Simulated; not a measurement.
This is a relaxation of cell and atoms with a plane-wave code on AlBP2 as one 8-atom ordering (P-4m2) on the zincblende lattice; the level of theory is PBE. The start is a rough guess from atomic radii.

```yaml
crystal:
  lattice:
    - [3.3674768487, 0.0, 0.0]
    - [0.0, 3.3674768487, 0.0]
    - [0.0, 0.0, 9.5246628609]
  atoms:
    - { symbol: B, position: [0.5, 0.0, 0.875] }
    - { symbol: P, position: [0.5, 0.5, 0.0] }
    - { symbol: B, position: [0.0, 0.5, 0.125] }
    - { symbol: P, position: [0.0, 0.0, 0.25] }
    - { symbol: Al, position: [0.5, 0.0, 0.375] }
    - { symbol: P, position: [0.5, 0.5, 0.5] }
    - { symbol: Al, position: [0.0, 0.5, 0.625] }
    - { symbol: P, position: [0.0, 0.0, 0.75] }
kpoints:
  mp_grid: { grid: [8, 8, 4] }
hamiltonian:
  xc: pbe
scf:
  occupations: { method: fermi_dirac, width: 0.02 }
relax:
  f_tol: 0.005
  cell: {}
```

The trajectory has 9 recorded frames, each with fractional positions and then forces in eV/Å along x, y and z. The last, and any step after a large change of cell, is solved on a basis re-selected at its cell; pressure is positive in compression.

Step 1: energy 0.0 meV/atom from step 1, largest force component 6.450 eV/Å, pressure +35.57 GPa; a = 3.367 Å, b = 3.367 Å, c = 9.525 Å, α = 90.00°, β = 90.00°, γ = 90.00°
```
B  0.5000 0.0000 0.8750     0.000   0.000   0.417
P  0.5000 0.5000 0.0000     0.000   0.000   0.000
B  0.0000 0.5000 0.1250     0.000   0.000  -0.417
P  0.0000 0.0000 0.2500     0.000   0.000  -6.450
Al 0.5000 0.0000 0.3750     0.000   0.000  -0.212
P  0.5000 0.5000 0.5000     0.000   0.000   0.000
Al 0.0000 0.5000 0.6250     0.000   0.000   0.212
P  0.0000 0.0000 0.7500     0.000   0.000   6.450
```

Step 2: energy -417.2 meV/atom from step 1, largest force component 2.330 eV/Å, pressure +12.88 GPa; a = 3.476 Å, b = 3.476 Å, c = 9.801 Å, α = 90.00°, β = 90.00°, γ = 90.00°
```
B  0.5000 0.0000 0.8826     0.000   0.000   0.577
P  0.5000 0.5000 0.0000     0.000   0.000   0.000
B  0.0000 0.5000 0.1174     0.000   0.000  -0.577
P  0.0000 0.0000 0.2295     0.000   0.000  -2.330
Al 0.5000 0.0000 0.3676     0.000   0.000  -0.656
P  0.5000 0.5000 0.5000     0.000   0.000   0.000
Al 0.0000 0.5000 0.6324     0.000   0.000   0.656
P  0.0000 0.0000 0.7705     0.000   0.000   2.330
```

Step 3: energy -532.7 meV/atom from step 1, largest force component 0.553 eV/Å, pressure +3.59 GPa; a = 3.481 Å, b = 3.481 Å, c = 10.265 Å, α = 90.00°, β = 90.00°, γ = 90.00°
```
B  0.5000 0.0000 0.8901     0.000   0.000   0.372
P  0.5000 0.5000 0.0000     0.000   0.000   0.000
B  0.0000 0.5000 0.1099     0.000   0.000  -0.372
P  0.0000 0.0000 0.2154     0.000   0.000  -0.553
Al 0.5000 0.0000 0.3602     0.000   0.000  -0.323
P  0.5000 0.5000 0.5000     0.000   0.000   0.000
Al 0.0000 0.5000 0.6398     0.000   0.000   0.323
P  0.0000 0.0000 0.7846     0.000   0.000   0.553
```

Task: Estimate where the relaxation ends.

Result:
Step 4: energy -545.3 meV/atom from step 1, largest force component 0.079 eV/Å, pressure +0.73 GPa; a = 3.492 Å, b = 3.492 Å, c = 10.385 Å, α = 90.00°, β = 90.00°, γ = 90.00°
```
B  0.5000 0.0000 0.8948     0.000   0.000   0.077
P  0.5000 0.5000 0.0000     0.000   0.000   0.000
B  0.0000 0.5000 0.1052     0.000   0.000  -0.077
P  0.0000 0.0000 0.2086     0.000   0.000   0.079
Al 0.5000 0.0000 0.3560     0.000   0.000  -0.024
P  0.5000 0.5000 0.5000     0.000   0.000   0.000
Al 0.0000 0.5000 0.6440     0.000   0.000   0.024
P  0.0000 0.0000 0.7914     0.000   0.000  -0.079
```

Step 5: energy -545.5 meV/atom from step 1, largest force component 0.038 eV/Å, pressure +0.20 GPa; a = 3.499 Å, b = 3.499 Å, c = 10.396 Å, α = 90.00°, β = 90.00°, γ = 90.00°
```
B  0.5000 0.0000 0.8951     0.000   0.000   0.026
P  0.5000 0.5000 0.0000     0.000   0.000   0.000
B  0.0000 0.5000 0.1049     0.000   0.000  -0.026
P  0.0000 0.0000 0.2088     0.000   0.000   0.038
Al 0.5000 0.0000 0.3560     0.000   0.000  -0.010
P  0.5000 0.5000 0.5000     0.000   0.000   0.000
Al 0.0000 0.5000 0.6440     0.000   0.000   0.010
P  0.0000 0.0000 0.7912     0.000   0.000  -0.038
```

Step 6: energy -545.5 meV/atom from step 1, largest force component 0.001 eV/Å, pressure 0.00 GPa; a = 3.502 Å, b = 3.502 Å, c = 10.397 Å, α = 90.00°, β = 90.00°, γ = 90.00°
```
B  0.5000 0.0000 0.8951     0.000   0.000   0.000
P  0.5000 0.5000 0.0000     0.000   0.000   0.000
B  0.0000 0.5000 0.1049     0.000   0.000   0.000
P  0.0000 0.0000 0.2090     0.000   0.000   0.001
Al 0.5000 0.0000 0.3560     0.000   0.000   0.000
P  0.5000 0.5000 0.5000     0.000   0.000   0.000
Al 0.0000 0.5000 0.6440     0.000   0.000   0.000
P  0.0000 0.0000 0.7910     0.000   0.000  -0.001
```

Step 7: energy -548.5 meV/atom from step 1, largest force component 0.001 eV/Å, pressure +0.24 GPa; a = 3.502 Å, b = 3.502 Å, c = 10.397 Å, α = 90.00°, β = 90.00°, γ = 90.00°
```
B  0.5000 0.0000 0.8951     0.000   0.000   0.001
P  0.5000 0.5000 0.0000     0.000   0.000   0.000
B  0.0000 0.5000 0.1049     0.000   0.000  -0.001
P  0.0000 0.0000 0.2090     0.000   0.000   0.001
Al 0.5000 0.0000 0.3560     0.000   0.000  -0.001
P  0.5000 0.5000 0.5000     0.000   0.000   0.000
Al 0.0000 0.5000 0.6440     0.000   0.000   0.001
P  0.0000 0.0000 0.7910     0.000   0.000  -0.001
```

Step 8: energy -548.6 meV/atom from step 1, largest force component 0.003 eV/Å, pressure +0.01 GPa; a = 3.502 Å, b = 3.502 Å, c = 10.414 Å, α = 90.00°, β = 90.00°, γ = 90.00°
```
B  0.5000 0.0000 0.8951     0.000   0.000  -0.003
P  0.5000 0.5000 0.0000     0.000   0.000   0.000
B  0.0000 0.5000 0.1049     0.000   0.000   0.003
P  0.0000 0.0000 0.2091     0.000   0.000  -0.003
Al 0.5000 0.0000 0.3560     0.000   0.000   0.002
P  0.5000 0.5000 0.5000     0.000   0.000   0.000
Al 0.0000 0.5000 0.6440     0.000   0.000  -0.002
P  0.0000 0.0000 0.7909     0.000   0.000   0.003
```

Step 9: energy -548.6 meV/atom from step 1, largest force component 0.003 eV/Å, pressure +0.01 GPa; a = 3.502 Å, b = 3.502 Å, c = 10.414 Å, α = 90.00°, β = 90.00°, γ = 90.00°
```
B  0.5000 0.0000 0.8951     0.000   0.000  -0.003
P  0.5000 0.5000 0.0000     0.000   0.000   0.000
B  0.0000 0.5000 0.1049     0.000   0.000   0.003
P  0.0000 0.0000 0.2091     0.000   0.000  -0.003
Al 0.5000 0.0000 0.3560     0.000   0.000   0.002
P  0.5000 0.5000 0.5000     0.000   0.000   0.000
Al 0.0000 0.5000 0.6440     0.000   0.000  -0.002
P  0.0000 0.0000 0.7909     0.000   0.000   0.003
```

In 7 steps the volume changed by +18.3 %; between the first SCF and the last, each on a basis chosen for its cell, the energy fell by 549 meV an atom. Final cell: the symmetry is P-4m2 (No. 115, tetragonal); conventional cell a = 3.502 Å, c = 10.414 Å, 15.97 Å³ an atom. B has 4 P at 2.06 Å; P has 4 B at 2.06 Å; P has 2 B at 2.06 Å and 2 Al at 2.33 Å; Al has 4 P at 2.31–2.33 Å; P has 4 Al at 2.31 Å.

Command: `dft run input.yaml --threads 4 --pin off --max-ram 6451MiB --backend cpu --events-out ev --progress --plain --runs-dir out`.

Task: What wall time did it need on 4 threads of Arm Neoverse V1, on a shared host, and what peak of host memory did it reach?

Result: About 25 s, with a peak of 0.44 GiB.

Computed, not measured; no magnetism was allowed, and whether the structure is a known phase isn't checked.
